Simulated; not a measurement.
Energy ranking of LuSc2N3 structures

Level of theory: DFT PBE, scalar-relativistic, plane waves, PAW. Settings: cutoff 420 eV, Γ-centred meshes spaced at most about 0.3 Å⁻¹, and about 0.25 Å⁻¹ or finer for metals (2π included), Gaussian smearing. No spin polarisation.

Formation energies are uncorrected and refer to the elements' standard structures at the same level (N₂ as a molecule).

Temperature and zero-point effects are left out. Larger cells and other orderings weren't all tried, so the list isn't exhaustive. The zero gap of P6/mmm at 30.1 Å³/atom may come from the functional, which often closes small gaps.

Invented guesses were relaxed alike, and ends that match in structure were merged. ΔE counts from the first row. Coordination counts N atoms around Lu and Sc (those within 1.25 times the shortest such distance or 1.15 times the sum of covalent radii; a plus sign parts nearer from farther groups; the shortest distance is added where it is long for a bond; a slash parts the counts of unlike sites). The ends were matched against large subsets of the Crystallography Open Database and the Materials Project, so a missing match doesn't prove that a structure is unreported.

| # | reached from | type and space group | atoms | Å³/atom | coordination | ΔE (meV/atom) | gap on mesh (eV) | in databases |
| --- | --- | --- | --- | --- | --- | --- | --- | --- |
| 1 | Eu2Al3Ag type (R-3m) | R-3m (No. 166) | 6 | 15.8 | Lu 6, Sc 3 | 0 | 0.00 | no match |
| 2 | random cell | P4/mmm (No. 123) | 6 | 17.7 | Lu 2, Sc 6 | 86 | 0.00 | no match |
| 3 | TbSi2Rh3 type (P6/mmm) | P6/mmm (No. 191) | 6 | 13.5 | Lu 12 from 3.2 Å, Sc 6 | 281 | 0.00 | no match |
| 4 | random cell | P6/mmm (No. 191) | 6 | 13.1 | Lu 2+6, Sc 2+3 | 597 | 0.00 | no match |
| 5 | random cell | P4mm (No. 99) | 6 | 15.4 | Lu 1, Sc 4/8 | 643 | 0.00 | no match |
| 6 | random cell | P6/mmm (No. 191) | 6 | 30.1 | Lu 2, Sc 2 | 1621 | 0.00 | no match |

The lowest: Space group R-3m (No. 166), trigonal, a = 5.904 Å, c = 9.405 Å. Lu has 6 N at 2.32 Å, 2 Sc at 2.76 Å and 6 Sc at 3.43 Å; Sc is surrounded by 3 N at 2.08 Å, 1 Lu at 2.76 Å and 3 Lu at 3.43 Å; N is surrounded by 2 Sc at 2.08 Å and 2 Lu at 2.32 Å. Its energy over the elements is −0.98 eV/atom. Whether it is stable depends on the other phases of the system, which aren't compared here. An observed structure of this formula, if there is one, may be missing.

```cif
data_structure
_symmetry_space_group_name_H-M 'R-3m:H'
_symmetry_Int_Tables_number 166
_cell_length_a 5.9043
_cell_length_b 5.9043
_cell_length_c 9.4051
_cell_angle_alpha 90.000
_cell_angle_beta 90.000
_cell_angle_gamma 120.000
_cell_volume 283.94
loop_
_atom_site_label
_atom_site_type_symbol
_atom_site_symmetry_multiplicity
_atom_site_Wyckoff_symbol
_atom_site_fract_x
_atom_site_fract_y
_atom_site_fract_z
_atom_site_occupancy
Lu1 Lu 3 b 0.33333 0.66667 0.16667 1
Sc1 Sc 6 c 0.33333 0.66667 0.87270 1
N1 N 9 e 0.00000 0.50000 0.00000 1
```

The second: Space group P4/mmm (No. 123), tetragonal, a = 4.309 Å, c = 5.718 Å. Lu is surrounded by 2 N at 2.14 Å, 2 N at 3.58 Å and 8 Sc at 3.58 Å; Sc has 6 N at 2.15–2.27 Å, 4 Sc at 3.05 Å and 4 Lu at 3.58 Å; around N on a site of symmetry 4mm lie 1 N at 1.44 Å, 1 Lu at 2.14 Å and 4 Sc at 2.27 Å; N on a site of symmetry 4/mmm has 4 Sc at 2.15 Å. Counting N atoms around Lu and Sc, the first has Lu 6, Sc 3 and the second has Lu 2, Sc 6. The second holds N–N pairs (shortest 1.44 Å); in the first the shortest N–N distance is 2.95 Å. Cells relaxed within their symmetry can be saddle points. Some candidate types were left out of the draw beforehand, so a known form may be missing.
